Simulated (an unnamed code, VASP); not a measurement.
# MgF2: VASP beside the unnamed code

INCAR

```
SYSTEM = MgF2
  PREC = Accurate
  ENCUT = 600
  EDIFF = 1E-6
  ISMEAR = 0
  SIGMA = 0.02
  LREAL = .FALSE.
  LASPH = .TRUE.
  NELM = 80
  ALGO = Normal
  ISIF = 3
  LWAVE = .FALSE.
  LCHARG = .FALSE.
  GGA = PE
  IBRION = 2
  NSW = 100
  EDIFFG = -0.01
```

The input KPOINTS:

```
Automatic mesh
0
G
  12 12 8
  0 0 0
```

File POSCAR:

```
MgF2
1.0
    3.3397333070      0.0000000000      0.0000000000
   -1.6698666535      2.8922938858      0.0000000000
    0.0000000000      0.0000000000      3.4294058655
Mg F
1 2
Direct
    0.6666666667      0.3333333333      0.5000000000
    0.0000000000      0.0000000000      0.5000000000
    0.3333333333      0.6666666667      0.0000000000
```

Input for the unnamed code:

```yaml
crystal:
  lattice:
    - [3.339733307, 0.0, 0.0]
    - [-1.6698666535, 2.8922938858, 0.0]
    - [0.0, 0.0, 3.4294058655]
  atoms:
    - { symbol: Mg, position: [0.6666666667, 0.3333333333, 0.5] }
    - { symbol: F, position: [0.0, 0.0, 0.5] }
    - { symbol: F, position: [0.3333333333, 0.6666666667, 0.0] }
basis:
  ecutwfc: 420
kpoints:
  mp_grid: { grid: [12, 12, 8] }
hamiltonian:
  xc: pbe
scf:
  occupations: { method: gaussian, width: 0.02 }
output:
  forces: true
  stress: true
  eigenvalues: true
relax:
  adjacent_minimum: "off"
  f_tol: 0.01
  max_steps: 80
  cell: { stress_tol: 0.05 }
```

Change from the starting cell: species swapped into the In2Bi type (P-6m2, No. 187).

Alike in both runs: task relaxation of cell and atoms; functional PBE; k mesh 12 × 12 × 8; occupations gaussian, width 0.02 eV; no spin polarisation.

|  | VASP | unnamed code |
| --- | --- | --- |
| version | VASP 6.6.1 | unnamed code |
| potentials or method | VASP PAW PBE potentials, release 64 (Mg, F) | scalar-relativistic, plane waves, PAW |
| plane-wave cutoff (eV) | 600 | 420 |
| valence electrons in the cell | 16 | 24 |

The unnamed code gave:

| Property | Result |
| --- | --- |
| gap on the k mesh at the Fermi level, each at its own relaxed structure (eV) | 4.91 |
| relaxed volume (Å³/atom) | 11.06 |
| relaxed cell length with the largest relative difference (Å) | 3.435 |

**Question.** Estimate VASP's values.

**Answer.** gap on the k mesh at the Fermi level, each at its own relaxed structure (eV): 4.92; relaxed volume (Å³/atom): 10.95; relaxed cell length with the largest relative difference (Å): 3.421.

The two sets of potentials don't hold the same shells in valence.

A k mesh can miss the band edges.

Time and hardware:

- unnamed code: 11 s of wall time on 1 thread of an Intel Xeon Platinum 8375C (Ice Lake), started by `dft run input.yaml --threads 1 --pin off --max-ram 2048MiB --backend cpu --events-out ev --progress --plain --runs-dir out`.

Each time is that of a single run on a shared host, so it is rough. The unnamed code's time covers its whole relaxation, of 3 steps. The unnamed code was a development build. These times show the scale of the cost.
